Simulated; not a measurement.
Elements on the sites of an ideal bcc lattice, at a guessed lattice constant:

```xyz
20
Lattice="-4.6442 4.6442 -1.5481 -4.6442 -1.5481 4.6442 1.5481 4.6442 4.6442" Properties=species:S:1:pos:R:3 pbc="T T T"
V     0.0000    0.0000    0.0000
V    -3.0961    0.0000    3.0961
V    -3.0961    3.0961    3.0961
V    -1.5481    4.6442    1.5481
V    -7.7404    4.6442    4.6442
V    -4.6442    4.6442    4.6442
V    -3.0961    3.0961    6.1923
V    -1.5481    4.6442    4.6442
V    -4.6442    4.6442    7.7404
Mo   -4.6442    1.5481    1.5481
Mo   -3.0961    3.0961    0.0000
Mo   -4.6442    4.6442    1.5481
Mo    0.0000    3.0961    3.0961
Mo   -6.1923    6.1923    6.1923
Mo   -4.6442    7.7404    4.6442
W    -1.5481    1.5481    1.5481
W    -6.1923    3.0961    3.0961
W    -4.6442    1.5481    4.6442
W    -1.5481    1.5481    4.6442
W    -3.0961    6.1923    3.0961
```

Cell and atoms were relaxed without symmetry on coarser meshes and computed once more. Computed with DFT PBE, scalar-relativistic, plane waves, PAW.

Settings: cutoff 420 eV, Γ-centred mesh 5×5×5 on the computed 20-atom cell, Gaussian smearing of 0.10 eV; no spin polarisation.

The relaxation ran on 2×2×2 (shifted) and then 3×3×3 k points with a smearing of 0.1 eV, from sites shaken by 0.02 Å.

What does the relaxation give?

A volume of 14.78 Å³/atom and no gap on the mesh. It lies 0.09 eV/atom below the elements' standard states (static lattices, no corrections for gases). The atoms leave their sites by 0.02 Å (root mean square) and 0.04 Å at most, and the cell stretches by up to 0.3 % at fixed volume.

```yaml
crystal:
  lattice:
    - [-4.62987, 4.62910, -1.53439]
    - [-4.65118, -1.54768, 4.65144]
    - [1.53934, 4.63696, 4.63795]
  atoms:
    - { symbol: V, position: [0.00198, 0.99701, 0.99768] }
    - { symbol: V, position: [0.10349, 0.60121, 0.09801] }
    - { symbol: V, position: [0.40055, 0.40130, 0.40143] }
    - { symbol: V, position: [0.49771, 0.99810, 0.50139] }
    - { symbol: V, position: [0.89920, 0.89819, 0.40037] }
    - { symbol: V, position: [0.59622, 0.60146, 0.60118] }
    - { symbol: V, position: [0.20092, 0.70187, 0.69947] }
    - { symbol: V, position: [0.29836, 0.29990, 0.79747] }
    - { symbol: V, position: [0.39916, 0.89728, 0.89772] }
    - { symbol: Mo, position: [0.49437, 0.50045, 0.99601] }
    - { symbol: Mo, position: [0.59902, 0.09883, 0.10068] }
    - { symbol: Mo, position: [0.79785, 0.29799, 0.30004] }
    - { symbol: Mo, position: [0.10494, 0.09686, 0.60255] }
    - { symbol: Mo, position: [0.80078, 0.79862, 0.79725] }
    - { symbol: Mo, position: [0.90325, 0.40030, 0.89929] }
    - { symbol: W, position: [0.19973, 0.19773, 0.19844] }
    - { symbol: W, position: [0.70091, 0.70086, 0.20194] }
    - { symbol: W, position: [0.29780, 0.79693, 0.30068] }
    - { symbol: W, position: [0.00240, 0.50078, 0.49896] }
    - { symbol: W, position: [0.69610, 0.19751, 0.69771] }
```

The final mesh leaves forces up to 0.05 eV/Å and stresses up to 0.5 GPa: the relaxation ran on a coarser mesh, so the cell's shape, its bonds and its energy belong partly to that mesh.

Spin-orbit coupling is left out, which matters for the bands of heavy elements.

Cost: 2 runs of about 16 core-minutes in all (earlier runs that led there not counted), on Arm Neoverse V1 (shared hosts).